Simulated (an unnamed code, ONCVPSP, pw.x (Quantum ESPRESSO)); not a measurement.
**lanthanum (La): does the ONCV potential hold in the solid?**

lanthanum, optimised norm-conserving Vanderbilt (ONCV), made with ONCVPSP 4.0.1.1 (patched build) (LDA (Perdew-Wang 92), scalar-relativistic). Core [Kr] 4d10, reference 5s2 5p6 5d1 6s2. Waves: 5s+6s: rc 2.55 bohr, ncon 4, nbas 7, qcut 5.1 1/bohr, 3 projectors, debl 2.4 Ha; 5p: rc 1.80 bohr, ncon 4, nbas 7, qcut 5.1 1/bohr, 2 projectors, debl 2.3 Ha; 5d: rc 2.95 bohr, ncon 3, nbas 7, qcut 3.1 1/bohr, 2 projectors, debl 0.9 Ha; f scattering state at 0.09 Ha: rc 3.42 bohr, ncon 4, nbas 7, qcut 4.3 1/bohr, 2 projectors, debl 2.5 Ha. Local part: polynomial inside 1.40 bohr (lpopt 4, dvloc0 3 Ha). Core correction: none.

In the f channel the program set the typed energies aside and used -0.169, 2.331 Ha.

Atomic tests: cutoffs needed: 14 Ha and 38 Ha (the cutoffs (Ha) at which the residual kinetic energy of the hardest occupied pseudo-wave falls to 1 and 0.1 mHa per electron); ghost test: no bound ghost flagged; GHOST(+) flagged for d at 112.1 eV, s at 171.7 eV; largest excitation error: +1633 meV (all-electron minus pseudo) for 4f1 5s2 5p6 5d1 6s0, out of 4 test configurations.

Crystal test: bcc La in pw.x 7.5, no spin, 11³ k-points, Fermi–Dirac smearing 0.01 Ry, cutoffs 90/360 Ry. The reference is all-electron LAPW (unnamed code) with the same functional, mesh and smearing; V0 and B0 come from Birch–Murnaghan fits to the pressures at five volumes. Errors are pseudo minus all-electron; Δ is the rms difference of the E(V) curves that follow from these fits, minima aligned, over ±6 % about the mean V0. Mesh and smearing are coarse, so the numbers serve the comparison and aren't converged zero-temperature values; the lattice is a test structure that the element need not adopt.

```csv
V (Å³/atom),P all-electron (GPa),P pseudo (GPa)
31.685,1.53,19.46
32.519,0.71,16.29
33.353,-0.04,13.55
34.187,-0.73,11.17
35.021,-1.37,9.08
```

All-electron: a0 = 4.054 Å (V0 = 33.31 Å³/atom), B0 = 29.0 GPa.

Pseudopotential: mean pressure error (GPa): +13.89. The pressure does not cross zero within the volumes sampled, so no fit is given. This is a poor potential for the solid.

At the middle volume, how do free energy and pressure move when the wave cutoff is lowered (ecutrho kept at four times it)?

```
cutoff (Ry)  shift of F (meV/atom)  shift of P (GPa)
         40                  +80.6             -0.42
         54                  +36.0             +0.10
         72                  +21.9             -0.24
```

The run at the middle volume (56 k-points, 6 iterations) took about 44 s on one core of a shared host (Neoverse-V2, 96 threads, 371 GiB, load 51).
